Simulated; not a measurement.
input.yaml

```yaml
crystal:
  lattice:
    - [2.4961200269, 0.0, 0.0]
    - [0.0, 2.4961200269, 0.0]
    - [0.0, 0.0, 2.4961200269]
  atoms:
    - { symbol: Si, position: [0.0, 0.0, 0.0] }
hamiltonian:
  xc: pbe
  pseudopotentials:
    kind: paw
    paw:
      Si: "pseudopotentials/Si.paw"
basis:
  ecutwfc: 420
  fft_grid_basis: typed
kpoints:
  mp_grid: { grid: [14, 14, 14], shift: [0, 0, 0] }
magnetization:
  spin_polarized: false
scf:
  occupations: { method: fermi_dirac, width: 0.1 }
  lower_state_search: "off"
output:
  stress: true
  write_density: true
  write_potential: true
  elf: true
  volumetric_format: npy
```

Output

```
Engine: dft, x86_64-unknown-linux-gnu
Pseudopotentials: kind: paw
Pseudopotential: Si, paw, valence charge 4, recommended cutoff 420 eV (normal) 
Functional definition: PBE
  parameter kappa = 0.804
  parameter beta = 0.06672455060314922
  exchange = pbe_x(kappa = kappa, mu = beta*pi^2/3)
  correlation = pbe_c(beta = beta)
Crystal: 1 atoms, lattice volume = 15.552 Å³
Basis set: ecut = 420 eV, 305 PW (Γ)
Bands: 6, of which v1, the nominal top of the filled ones, is band 2 counted from 1 (1 counted from 0)
Symmetry: 48 space group operations
Space group: Pm-3m (ITA 221), of the structure as read, at distance tolerance 2.5e-5 Å
k-points: 120 of 2744
Non-local potential: Si, projectors of the file, l = 0: 2, l = 1: 2, l = 2: 2
PAW form: soft (Blöchl's): semilocal exchange-correlation on the pseudo side does not see the compensation charge
PAW one-centre angular grid: Si, 110 points (default); XC on 64 Gauss nodes
Initial density: superposition of atomic densities (neutral atoms: chi_scale 0, normalization atom), corrected by the library's trained network
Initial wavefunctions: pseudopotential atomic-orbital guess
Functional: x = pbe(κ = 0.804, μ = 0.2195149727645171), c = pbe(β = 0.06672455060314922)
SCF iter   1: F=—  HF=-635.461570 eV  |F-HF|=—  |Δ(HF+E_count)|=         —  Δρ=1.47e-3  dr2=1.57e-4  ethr=1.77e-3  ⟨swp⟩=5.2  Hψ=6801  notcnv=0
SCF iter   2: F=—  HF=-635.461709 eV  |F-HF|=—  |Δ(HF+E_count)|=   1.39e-4  Δρ=7.88e-4  dr2=5.41e-5  ethr=3.92e-6  ⟨swp⟩=1.9  Hψ=1811  notcnv=0
SCF iter   3: F=—  HF=-635.461771 eV  |F-HF|=—  |Δ(HF+E_count)|=   6.23e-5  Δρ=1.12e-4  dr2=2.55e-6  ethr=1.35e-6  ⟨swp⟩=2.2  Hψ=946  notcnv=0
SCF iter   4: F=—  HF=-635.461770 eV  |F-HF|=—  |Δ(HF+E_count)|=   8.61e-7  Δρ=4.00e-5  dr2=3.16e-7  ethr=6.37e-8  ⟨swp⟩=1.1  Hψ=742  notcnv=0
iter 5 did not close the SCF: its close was put off for the readings that it lacked (scf_convergence_deferred on its scf_iter line)
SCF iter   5: F=-635.461770 eV  HF=-635.461770 eV  |F-HF|=3.32e-10  |Δ(HF+E_count)|=   1.02e-7  Δρ=2.54e-6  dr2=1.26e-9  ethr=7.91e-9  ⟨swp⟩=2.0  Hψ=968  notcnv=0
SCF iter   6: F=-635.461770 eV  HF=-635.461770 eV  |F-HF|=9.78e-12  |Δ(HF+E_count)|=  2.04e-10  Δρ=5.27e-7  dr2=5.71e-11  ethr=3.15e-11  ⟨swp⟩=3.9  Hψ=2789  notcnv=0
SCF 1 converged in 6 iterations: F = -635.461770 eV  dr2 = 5.71e-11
SCF converged after 6 iterations
Free energy (F): -635.461770 eV
Harris-Foulkes:  -635.461770 eV  (|F-HF|=9.78e-12)
Internal energy: -635.449860 eV  (E = F + TS)
E sigma→0 (E₀):  -635.455815 eV
Entropy (-TS):   -0.011910 eV (-11.910 meV/atom)
Fermi energy:    9.358196 eV
--- Per-component energies (eV) ---
  E_band       = 15.681688
  E_kinetic    = 41.089999
  E_local      = -4.836489  (includes V_loc(G=0)·N_el)
  E_nonlocal   = 25.868686
  E_hartree    = 1.671141
  E_xc         = -55.835533
  E_vxc        = -47.605862  (∫ρ·V_xc dr)
  E_paw        = -512.465000  (= ΣΔE_a)
  E_vpaw       = -2.176952  (= ΣTr[D̂ρ^β])
  E_aug_tail   = 0.000006  (compensation charges beyond the density's cutoff)
  E_ewald      = -130.942671
  E_smearing   = -0.011910  (= −TS)
  E_closure    = 0.000000  (closes the sum)
  Σ components = -635.461770   (vs F -635.461770, Δ=0.00e0)
--- Stress (GPa, compression-positive) ---
        4.943982       0.000000       0.000000
        0.000000       4.943982       0.000000
        0.000000       0.000000       4.943982
  P = ⅓ Tr σ = 4.9440 GPa (49.440 kbar)
--- Band table (eV; the first three rows and the last of 120) ---
  k-point 0: bands = ["-4.2534", "16.7429", "16.7429", "17.2412", "17.2412", "17.2412"]
  k-point 1: bands = ["-4.1367", "14.4726", "16.8371", "17.3379", "17.3379", "19.3310"]
  k-point 2: bands = ["-3.7876", "11.9755", "17.1142", "17.6267", "17.6267", "21.2236"]
  k-point 119: bands = ["9.8752", "9.8752", "9.8752", "13.3993", "14.3484", "14.3484"]
```

Command:

```sh
dft run input.yaml --threads 1 --pin off --max-ram 3584MiB --backend cpu --events-out ev --progress --plain --runs-dir out
```

On 1 thread of Intel(R) Xeon(R) Platinum 8259CL CPU @ 2.50GHz (Skylake/Cascade Lake) (shared host) this took about 2.2 s of wall time and 2 s of CPU time.
